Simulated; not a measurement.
A crystal relaxed with r2SCAN has space group P4/mmm (No. 123) and a = 4.132 Å, c = 5.851 Å.

```csv
atom,site,x,y,z
O,1a,0.0000,0.0000,0.0000
Xx,1b,0.0000,0.0000,0.5000
Se,1d,0.5000,0.5000,0.5000
Xx,1c,0.5000,0.5000,0.0000
```

With r2SCAN the gap is 2.42 eV and direct, at Γ. HSE06 gives a direct gap of 3.12 eV at Γ. Meshes: r2SCAN 6×6×4, HSE06 4×4×4. r2SCAN's ε∞ is 4.3 along all three axes, to this precision.

**Question.** Which element is Xx?
A. Sr
B. Mg
C. Ba
D. Be

**Answer.** A. Xx is Sr: Sr2SeO as one 4-atom ordering (P4/mmm) on the rocksalt lattice. O is surrounded by 6 Sr at 2.92–2.93 Å; Sr is surrounded by 4 Se at 2.92 Å and 2 O at 2.93 Å; Se is surrounded by 6 Sr at 2.92–2.93 Å; Sr is surrounded by 4 O at 2.92 Å and 2 Se at 2.93 Å.

No spin polarisation and no zero-point or thermal motion; the cell was built from a prototype and may be hypothetical.

Spin-orbit coupling is left out.

The meshes of the hybrids are coarse, so their gaps aren't converged to the digits shown.

Timing: 7 timed runs behind this (inputs of 4 atoms) took 4.5 s to 1.7 min of wall time each (median 19 s), on 2 threads (processor not recorded). Among them: r2SCAN single point, 6.6 s; r2SCAN relaxation, 19 s; HSE06 single point, 58 s. The times give a sense of scale, and aren't a controlled comparison. The program was a development build.
